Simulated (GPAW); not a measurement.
# PtS (Fm-3m) in GPAW: convergence with k mesh

Aim: find how far k mesh must go before the results for PtS settle, at LDA. This setting moves, with any that are tied to it; all else stays.

All numbers are computed with GPAW 26.7.0; they aren't measurements. Logs are shortened: lines on timing, memory, paths and dates and some standing lists are left out, and cuts for length are marked. The log counts tension as positive stress, the text compression.

## Step 1: The structure

The structure is cubic, space group Fm-3m (No. 225). Conventional cell: a = 5.335 Å, b = 5.335 Å, c = 5.335 Å, α = 90.00°, β = 90.00°, γ = 90.00°. Pt (site symmetry m-3m) is surrounded by 6 S at 2.67 Å. S (site symmetry m-3m) has 6 Pt at 2.67 Å as nearest neighbours.

The cell comes from a database or a generator and needn't be the stable form of this composition.

## Step 2: With k mesh 2 × 2 × 2

Input file run.py:

```python
from ase.dft.bandgap import bandgap
from ase.io import read, write
from ase.units import GPa
from gpaw import GPAW, PW

atoms = read('PtS.xyz')

calc = GPAW(mode=PW(600),
            xc='LDA',
            kpts={'size': (2, 2, 2), 'gamma': True},
            occupations={'name': 'fermi-dirac', 'width': 0.05},
            nbands=22,
            convergence={'density': 1e-05, 'energy': 1e-05},
            maxiter=100,
            txt='gpaw.txt')
atoms.calc = calc
energy = atoms.get_potential_energy()
forces = atoms.get_forces()
stress = atoms.get_stress()
calc.write('gs.gpw')
write('result.traj', atoms)
print(f'Energy: {energy:.6f} eV')
print('Forces (eV/A):')
print(forces.round(4))
print('Stress (GPa):', (stress / GPa).round(3))
print('Fermi level:', round(calc.get_fermi_level(), 4), 'eV')
print(f'Gap: {bandgap(calc)[0]:.4f} eV, direct: {bandgap(calc, direct=True)[0]:.4f} eV')
```

Input file PtS.xyz:

```xyz
2
Lattice="0.0000000000 2.6675501800 2.6675501800 2.6675501800 0.0000000000 2.6675501800 2.6675501800 2.6675501800 0.0000000000" Properties=species:S:1:pos:R:3 pbc="T T T"
Pt     2.6675501800      2.6675501800      2.6675501800
S      0.0000000000      0.0000000000      0.0000000000
```

Potentials or basis: the program's PAW data sets (release 1.2.1) made for this functional, pw.

Run with:

```
$ OMP_NUM_THREADS=1 python run.py
```

Wall time 3 s (1 thread of Intel Xeon 6975P-C (Granite Rapids), shared host); peak memory 0.14 GiB.

Results:

* Free energy: -12.2177 eV
* Pressure: -27.6 GPa
* Band gap on the k mesh: none (metal or under the smearing width)

## Step 3: With k mesh 3 × 3 × 3

Changes to run.py since step 2:

```diff
@@ -9,3 +9,3 @@
             xc='LDA',
-            kpts={'size': (2, 2, 2), 'gamma': True},
+            kpts={'size': (3, 3, 3), 'gamma': True},
             occupations={'name': 'fermi-dirac', 'width': 0.05},
```

PtS.xyz is that of step 2.

Potentials or basis: the program's PAW data sets (release 1.2.1) made for this functional, pw.

Run with:

```
$ OMP_NUM_THREADS=1 python run.py
```

Run time: 3.2 s. Hardware: 1 thread of Intel Xeon 6975P-C (Granite Rapids), shared host; peak memory 0.15 GiB.

What came out:

| Property | Result |
| --- | --- |
| Free energy | -12.2129 eV |
| Pressure | -23.3 GPa |
| Band gap on the k mesh | none (metal or under the smearing width) |

## Step 4: With k mesh 4 × 4 × 4

Changes to run.py since step 3:

```diff
@@ -9,3 +9,3 @@
             xc='LDA',
-            kpts={'size': (3, 3, 3), 'gamma': True},
+            kpts={'size': (4, 4, 4), 'gamma': True},
             occupations={'name': 'fermi-dirac', 'width': 0.05},
```

PtS.xyz is that of step 3.

Run with:

```
$ OMP_NUM_THREADS=1 python run.py
```

Run time: 4.5 s. Hardware: 1 thread of Intel Xeon 6975P-C (Granite Rapids), shared host; peak memory 0.15 GiB.

Results:

```yaml
Free_energy: -11.8244 eV
Pressure: -23.1 GPa
Band_gap_on_the_k_mesh: none (metal or under the smearing width)
```

## Step 5: With k mesh 5 × 5 × 5

Changes to run.py since step 4:

```diff
@@ -9,3 +9,3 @@
             xc='LDA',
-            kpts={'size': (4, 4, 4), 'gamma': True},
+            kpts={'size': (5, 5, 5), 'gamma': True},
             occupations={'name': 'fermi-dirac', 'width': 0.05},
```

PtS.xyz is that of step 4.

Run with:

```
$ OMP_NUM_THREADS=1 python run.py
```

Wall time 5.1 s (1 thread of Intel Xeon 6975P-C (Granite Rapids), shared host); peak memory 0.15 GiB.

Results (log left out):

| Property | Result |
| --- | --- |
| Free energy | -11.8976 eV |
| Pressure | -23.6 GPa |
| Band gap on the k mesh | none (metal or under the smearing width) |

## Step 6: With k mesh 6 × 6 × 6

Changes to run.py since step 5:

```diff
@@ -9,3 +9,3 @@
             xc='LDA',
-            kpts={'size': (5, 5, 5), 'gamma': True},
+            kpts={'size': (6, 6, 6), 'gamma': True},
             occupations={'name': 'fermi-dirac', 'width': 0.05},
```

PtS.xyz is that of step 5.

Potentials or basis: the program's PAW data sets (release 1.2.1) made for this functional, pw.

Run with:

```
$ OMP_NUM_THREADS=1 python run.py
```

Run time: 6.6 s. Hardware: 1 thread of Intel Xeon 6975P-C (Granite Rapids), shared host; peak memory 0.15 GiB.

It converged, with:

```yaml
Free_energy: -11.9865 eV
Pressure: -23.6 GPa
Band_gap_on_the_k_mesh: none (metal or under the smearing width)
```

## Step 7: With k mesh 7 × 7 × 7

Changes to run.py since step 6:

```diff
@@ -9,3 +9,3 @@
             xc='LDA',
-            kpts={'size': (6, 6, 6), 'gamma': True},
+            kpts={'size': (7, 7, 7), 'gamma': True},
             occupations={'name': 'fermi-dirac', 'width': 0.05},
```

PtS.xyz is that of step 6.

Run with:

```
$ OMP_NUM_THREADS=1 python run.py
```

It took 7.7 s on 1 thread of Intel Xeon 6975P-C (Granite Rapids), shared host; peak memory 0.16 GiB.

It converged, with:

| Item | Value |
| --- | --- |
| Free energy | -12.0146 eV |
| Pressure | -24.2 GPa |
| Band gap on the k mesh | none (metal or under the smearing width) |

## Step 8: With k mesh 8 × 8 × 8

Changes to run.py since step 7:

```diff
@@ -9,3 +9,3 @@
             xc='LDA',
-            kpts={'size': (7, 7, 7), 'gamma': True},
+            kpts={'size': (8, 8, 8), 'gamma': True},
             occupations={'name': 'fermi-dirac', 'width': 0.05},
```

PtS.xyz is that of step 7.

Run with:

```
$ OMP_NUM_THREADS=1 python run.py
```

It took 10 s on 1 thread of Intel Xeon 6975P-C (Granite Rapids), shared host; peak memory 0.16 GiB.

It converged, with:

| Property | Result |
| --- | --- |
| Free energy | -12.0115 eV |
| Pressure | -24.3 GPa |
| Band gap on the k mesh | none (metal or under the smearing width) |

## Step 9: With k mesh 9 × 9 × 9

Changes to run.py since step 8:

```diff
@@ -9,3 +9,3 @@
             xc='LDA',
-            kpts={'size': (8, 8, 8), 'gamma': True},
+            kpts={'size': (9, 9, 9), 'gamma': True},
             occupations={'name': 'fermi-dirac', 'width': 0.05},
```

PtS.xyz is that of step 8.

Potentials or basis: the program's PAW data sets (release 1.2.1) made for this functional, pw.

Run with:

```
$ OMP_NUM_THREADS=1 python run.py
```

Wall time 11 s (1 thread of Intel Xeon 6975P-C (Granite Rapids), shared host); peak memory 0.16 GiB.

The run converged. Its results:

```
Free energy            : -12.0032 eV
Pressure               : -23.9 GPa
Band gap on the k mesh : none (metal or under the smearing width)
```

## Step 10: With k mesh 12 × 12 × 12

Changes to run.py since step 9:

```diff
@@ -9,3 +9,3 @@
             xc='LDA',
-            kpts={'size': (9, 9, 9), 'gamma': True},
+            kpts={'size': (12, 12, 12), 'gamma': True},
             occupations={'name': 'fermi-dirac', 'width': 0.05},
```

PtS.xyz is that of step 9.

Potentials or basis: the program's PAW data sets (release 1.2.1) made for this functional, pw.

Run with:

```
$ OMP_NUM_THREADS=1 python run.py
```

gpaw.txt:

```text
__  _  _
 | _ |_)|_||  |
 |__||  | ||/\| - 26.7.0

Input parameters:
  mode=PW(ecut=600.0),
  convergence={'density': 1e-05, 'energy': 1e-05},
  kpts=MonkhorstPack(size=(12, 12, 12), gamma=True),
  maxiter=100,
  nbands=22,
  occupations=Occupations(name='fermi-dirac', width=0.05),
  xc=XC(name='LDA')

Diagonalizing LCAO Hamiltonian
Converting LCAO to pw mode

               Pt

       S

Atoms  # Å, Bohr magnetons
|   | symbol |        x |        y |        z |    initial magnetic moments |
|---|--------|----------|----------|----------|-----------------------------|
| 0 |     Pt | 2.667550 | 2.667550 | 2.667550 | ( 0.0000,  0.0000,  0.0000) |
| 1 |      S | 0.000000 | 0.000000 | 0.000000 | ( 0.0000,  0.0000,  0.0000) |

Unit cell  # Å
| periodic |        x |        y |        z |  lengths |    angles |
|----------|----------|----------|----------|----------|-----------|
|      yes | 0.000000 | 2.667550 | 2.667550 | 3.772486 | 60.000000 |
|      yes | 2.667550 | 0.000000 | 2.667550 | 3.772486 | 60.000000 |
|      yes | 2.667550 | 2.667550 | 0.000000 | 3.772486 | 60.000000 |

Number of symmetries: 48
Symmetry operations  # r_c * U_cc + t_c -> r_c
|    | kind |            matrix            |
|----|------|------------------------------|
|  0 |  σ   |  1, 0, 0,  1, 0,-1,  1,-1, 0 |
|  1 |  C2  |  1, 0, 0,  1,-1, 0,  1, 0,-1 |
|  2 |  E   |  1, 0, 0,  0, 1, 0,  0, 0, 1 |
|  3 |  σ   |  1, 0, 0,  0, 0, 1,  0, 1, 0 |
|  4 |  C4  |  1, 0,-1,  1, 0, 0,  1,-1, 0 |
|  5 |  S6  |  1, 0,-1,  1,-1, 0,  1, 0, 0 |
|  6 |  σ   |  1, 0,-1,  0, 1,-1,  0, 0,-1 |
|  7 |  C3  |  1, 0,-1,  0, 0,-1,  0, 1,-1 |
|  8 |  S6  |  1,-1, 0,  1, 0, 0,  1, 0,-1 |
|  9 |  C4  |  1,-1, 0,  1, 0,-1,  1, 0, 0 |
| 10 |  C3  |  1,-1, 0,  0,-1, 1,  0,-1, 0 |
| 11 |  σ   |  1,-1, 0,  0,-1, 0,  0,-1, 1 |
| 12 |  σ   |  0, 1, 0,  1, 0, 0,  0, 0, 1 |
| 13 |  C4  |  0, 1, 0,  0, 1,-1, -1, 1, 0 |
| 14 |  C3  |  0, 1, 0,  0, 0, 1,  1, 0, 0 |
| 15 |  S6  |  0, 1, 0, -1, 1, 0,  0, 1,-1 |
| 16 |  C2  |  0, 1,-1,  1, 0,-1,  0, 0,-1 |
| 17 |  σ   |  0, 1,-1,  0, 1, 0, -1, 1, 0 |
| 18 |  S4  |  0, 1,-1,  0, 0,-1,  1, 0,-1 |
| 19 |  C4  |  0, 1,-1, -1, 1, 0,  0, 1, 0 |
| 20 |  C3  |  0, 0, 1,  1, 0, 0,  0, 1, 0 |
| 21 |  σ   |  0, 0, 1,  0, 1, 0,  1, 0, 0 |
| 22 |  S6  |  0, 0, 1,  0,-1, 1, -1, 0, 1 |
| 23 |  C4  |  0, 0, 1, -1, 0, 1,  0,-1, 1 |
| 24 |  S4  |  0, 0,-1,  1, 0,-1,  0, 1,-1 |
| 25 |  C3  |  0, 0,-1,  0, 1,-1,  1, 0,-1 |
| 26 |  C2  |  0, 0,-1,  0,-1, 0, -1, 0, 0 |
| 27 |  S6  |  0, 0,-1, -1, 0, 0,  0,-1, 0 |
| 28 |  S4  |  0,-1, 1,  1,-1, 0,  0,-1, 0 |
| 29 |  C4  |  0,-1, 1,  0, 0, 1, -1, 0, 1 |
| 30 |  C2  |  0,-1, 1,  0,-1, 0,  1,-1, 0 |
| 31 |  σ   |  0,-1, 1, -1, 0, 1,  0, 0, 1 |
| 32 |  C3  |  0,-1, 0,  1,-1, 0,  0,-1, 1 |
| 33 |  S6  |  0,-1, 0,  0, 0,-1, -1, 0, 0 |
| 34 |  S4  |  0,-1, 0,  0,-1, 1,  1,-1, 0 |
| 35 |  C2  |  0,-1, 0, -1, 0, 0,  0, 0,-1 |
| 36 |  C2  | -1, 1, 0,  0, 1, 0,  0, 1,-1 |
| 37 |  S6  | -1, 1, 0,  0, 1,-1,  0, 1, 0 |
| 38 |  S4  | -1, 1, 0, -1, 0, 1, -1, 0, 0 |
| 39 |  C3  | -1, 1, 0, -1, 0, 0, -1, 0, 1 |
| 40 |  S6  | -1, 0, 1,  0, 0, 1,  0,-1, 1 |
| 41 |  C2  | -1, 0, 1,  0,-1, 1,  0, 0, 1 |
| 42 |  C3  | -1, 0, 1, -1, 1, 0, -1, 0, 0 |
| 43 |  S4  | -1, 0, 1, -1, 0, 0, -1, 1, 0 |
| 44 |  C2  | -1, 0, 0,  0, 0,-1,  0,-1, 0 |
| 45 |  i   | -1, 0, 0,  0,-1, 0,  0, 0,-1 |
| 46 |  σ   | -1, 0, 0, -1, 1, 0, -1, 0, 1 |
| 47 |  C2  | -1, 0, 0, -1, 0, 1, -1, 1, 0 |

BZ-sampling:
  Number of BZ points: 1728
  Number of IBZ points: 72

  Monkhorst-Pack size: [12, 12, 12]
  Monkhorst-Pack shift: [0.041666666666666664, 0.041666666666666664, 0.041666666666666664]

K-points  # in reciprocal-cell coordinates
|     |                                coordinates |     weight |
|-----|--------------------------------------------|------------|
|   0 | ( -0.00000000,  -0.00000000,  -0.00000000) | 0.00057870 |
|   1 | (  0.08333333,   0.08333333,  -0.00000000) | 0.00347222 |
|   2 | (  0.08333333,   0.08333333,   0.08333333) | 0.00462963 |
|   3 | (  0.16666667,   0.08333333,   0.08333333) | 0.00694444 |
|   4 | (  0.16666667,   0.16666667,  -0.00000000) | 0.00347222 |
|   5 | (  0.16666667,   0.16666667,   0.08333333) | 0.01388889 |
|   6 | (  0.16666667,   0.16666667,   0.16666667) | 0.00462963 |
|   7 | (  0.25000000,   0.16666667,   0.08333333) | 0.01388889 |
|   8 | (  0.25000000,   0.16666667,   0.16666667) | 0.01388889 |
|   9 | (  0.25000000,   0.25000000,  -0.00000000) | 0.00347222 |
| ... |                                            |            |
|  71 | (  0.50000000,   0.50000000,   0.50000000) | 0.00231481 |

Plane wave coefficients: 1303
Cutoff: 600.0 eV

Spin-components: 1 (collinear spins)
Bands:           22
Projectors:      11
Spin-degeneracy: 2
Datatype:        complex128

Parallelization:
  kpt:    1
  domain: 1
  band:   1

Density:
  Valence electrons: 22.0
  Components: 1
  Grid points: [24 24 24]
  Charge: 0.0  # |e|

Potential:
  Grid points: [24 24 24]

species:
  Pt:
    name:    Platinum
    Z:       78.0
    valence: 16
    core:    62
    charge:  0.0  # [|e|]
    compensation charges:
      type: gauss
      rc: 0.41  # [Å]
      lmax: 2
    cutoffs:
      filter: 2.26  # [Å]
      core: 2.26  # [Å]
    projectors
    | kind |    occ | energy [eV] | rcut [Å] |
    |------|--------|-------------|----------|
    |   6s |  1.000 |      -5.930 |    1.307 |
    |   5p |  6.000 |     -56.318 |    1.371 |
    |   6p |  0.000 |      -0.962 |    1.371 |
    |   5d |  9.000 |      -6.387 |    1.307 |
    |    s |        |      21.281 |    1.307 |
    |    d |        |      20.825 |    1.307 |

    Using partial waves for Pt as LCAO basis

  S:
    name:    Sulfur
    Z:       16.0
    valence: 6
    core:    10
    charge:  0.0  # [|e|]
    compensation charges:
      type: gauss
      rc: 0.24  # [Å]
      lmax: 2
    cutoffs:
      filter: 1.77  # [Å]
      core: 1.66  # [Å]
    projectors
    | kind |    occ | energy [eV] | rcut [Å] |
    |------|--------|-------------|----------|
    |   3s |  2.000 |     -17.278 |    0.974 |
    |   3p |  4.000 |      -7.106 |    0.979 |
    |    s |        |       9.933 |    0.974 |
    |    p |        |      20.105 |    0.979 |
    |    d |        |       0.000 |    0.900 |

    Using partial waves for S as LCAO basis

Reference energy: -510921.332812  # eV

eigensolver:
  PPCG
  Converge bands: occupied
  niter=2

density mixing:
  MSR1-Mixer
  Pratt-step length: 0.05
  Maximum mixing coefficient: 0.75
  Old densities: 10
  SVD Regularization: 0.005
  Good broyden scale: 1.0
  Trust region scale: 1.0
  Backstep threshold: 4.0
  History deletion threshold: 6.0
  Fourier metric: weight=20.0, sigma=0.015

occupation numbers:
  Fermi-Dirac:
    width: 0.0500  # eV

poisson solver:
  ecut: 4800.0  # eV

xc functional:
  name: None

convergence criteria:
- Maximum integral of absolute [dens]ity change: 1e-05 electrons / valence electron
- Maximum [total energy] change in last 3 cyles: 1e-05 eV / valence electron
- Maximum integral of absolute [eigenst]ate change: 4e-08 eV^2 / valence electron
maximum number of iterations: 100

SCF iterations
|iter     | |      energy | eigst |  dens |
|---------|-|-------------|-------|-------|
|iter:   1| |  -12.318775 | +0.19 |       |
|iter:   2| |  -12.235401 | -1.99 | -1.33 |
|iter:   3| |  -12.008476 | -2.11 | -1.40 |
|iter:   4| |  -11.997423 | -3.54 | -1.94 |
|iter:   5| |  -11.993910 | -4.06 | -2.19 |
|iter:   6| |  -11.993544 | -4.77 | -2.61 |
|iter:   7| |  -11.993545 | -6.94 | -3.95 |
|iter:   8| |  -11.993543c| -7.42c| -4.19 |
|iter:   9| |  -11.993543c| -8.53c| -5.39c|

Converged in 9 steps
Energy contributions relative to reference atoms: (reference = -510921.332812)

Energy contributions:
  Kinetic:         -21.389275
  Coulomb:          17.220750
  Zero:             -0.499554
  External:          0.000000
  Xc:               -7.319934
  Entropy:          -0.011062
  Spinorbit:         0.000000
  ----------------------------
  Free energy:     -11.999074
  Extrapolated:    -11.993543

dipole moment: (-17.127216, -17.127216, -17.127216)  # |e|*Ang

Fermi level: 6.793
Eigenvalues  # (at kpt = [-0.000, -0.000, -0.000])
| band index |      eig [eV] | occ [0-2] |
|------------|---------------|-----------|
|          0 |       -45.138 |     2.000 |
|        ... |               |           |
|          4 |         4.243 |     2.000 |
|          5 |         4.243 |     2.000 |
|          6 |         4.317 |     2.000 |
|          7 |         4.317 |     2.000 |
|          8 |         4.317 |     2.000 |
|          9 |         5.201 |     2.000 |
[... 8 lines left out ...]
|         18 |        20.642 |     0.000 |
|         19 |        20.642 |     0.000 |
|        ... |               |           |
|         21 |        21.343 |     0.000 |

No gap
No difference between direct/indirect transitions

Forces  # eV/Ang
|       x |        y |        z |
|---------|----------|----------|
| 0.00000 | -0.00000 | -0.00000 |  # Pt   0
| 0.00000 | -0.00000 | -0.00000 |  # S    1

Stress tensor  # eV/Ang^3
|        x |         y |         z |
|----------|-----------|-----------|
| 0.149445 |  0.000000 |  0.000000 |
| 0.000000 |  0.149445 | -0.000000 |
| 0.000000 | -0.000000 |  0.149445 |

# Writing to gs.gpw (mode='')
```

Wall time 23 s (1 thread of Intel Xeon 6975P-C (Granite Rapids), shared host); peak memory 0.19 GiB.

Results:

```yaml
Free_energy: -11.9991 eV
Pressure: -23.9 GPa
Band_gap_on_the_k_mesh: none (metal or under the smearing width)
```

## Step 11: Summary

| k mesh | energy less the tightest run, at zero smearing (meV/atom) | pressure (GPa) | SCF cycles | CPU time (s) | peak memory (GiB) |
| --- | --- | --- | --- | --- | --- |
| 2 × 2 × 2 | -112.09 | -27.55 | 10 | 3 | 0.14 |
| 3 × 3 × 3 | -106.47 | -23.33 | 9 | 3.2 | 0.15 |
| 4 × 4 × 4 | 94.74 | -23.12 | 9 | 4.5 | 0.15 |
| 5 × 5 × 5 | 55.89 | -23.60 | 10 | 5.1 | 0.15 |
| 6 × 6 × 6 | 6.29 | -23.55 | 9 | 6.6 | 0.15 |
| 7 × 7 × 7 | -8.66 | -24.25 | 9 | 7.7 | 0.16 |
| 8 × 8 × 8 | -7.19 | -24.28 | 9 | 10 | 0.16 |
| 9 × 9 × 9 | -2.60 | -23.92 | 9 | 11 | 0.16 |
| 12 × 12 × 12 | 0.00 | -23.94 | 9 | 23 | 0.19 |

Against the tightest run, the pressure stays within 0.1 GPa from 9 × 9 × 9 on. Not settled before the last step: the energy (to 1 meV/atom). Meshes of other sizes hit other points, so gaps and Fermi surfaces needn't settle smoothly. The tightest run that finished is the yardstick and may itself not be fully converged.

Caveats: so large a pressure means that the cell lies far from this level's equilibrium, or that cutoff or potentials fall short.
